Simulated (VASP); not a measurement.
**Nb2C: single point with PBE+D3(BJ)**

Nb2C, a slab with vacuum:

```xyz
3
Lattice="3.1008 0.0000 0.0000 -1.5504 2.6854 0.0000 0.0000 0.0000 30.0000" Properties=species:S:1:pos:R:3 pbc="T T T"
Nb    0.0000    1.7903   16.1851
Nb    1.5504    0.8951   13.8149
C     0.0000    0.0000   15.0000
```

The cell was built by a generator and needn't be a form met in nature.

```
Program                : VASP 6.6.1
Task                   : single point
Functional             : PBE
Dispersion             : D3(BJ)
Potentials or basis    : VASP PAW PBE potentials, release 64 (Nb_sv, C)
Cutoff                 : 520 eV
k mesh                 : 15 × 15 × 1
Occupations            : gaussian, width 0.1 eV
Spin                   : no spin polarisation
Dipole correction      : yes
Further INCAR settings : ALGO = Fast; EDIFF = 1e-07; NBANDS = 22
```

The largest force is 0.049 eV/Å. The band gap on the k mesh is none (metal or under the smearing width) and the dispersion energy per atom is -0.321 eV.

Forces on the atoms (eV/Å):
```
Nb   0.000  0.000  0.049
Nb   0.000  0.000 -0.049
C    0.000  0.000  0.000
```

Levels at points of the mesh, in eV from the Fermi level:
```
           k point  band 13  band 14  band 15  band 16  band 17  band 18
(0.00, 0.00, 0.00)    -1.07    -0.56    -0.54    -0.30    -0.30     1.33
```

Run time: 5.8 min on 1 thread of Intel(R) Xeon(R) 6975P-C (Granite Rapids), on a shared host, peak memory 0.45 GiB.
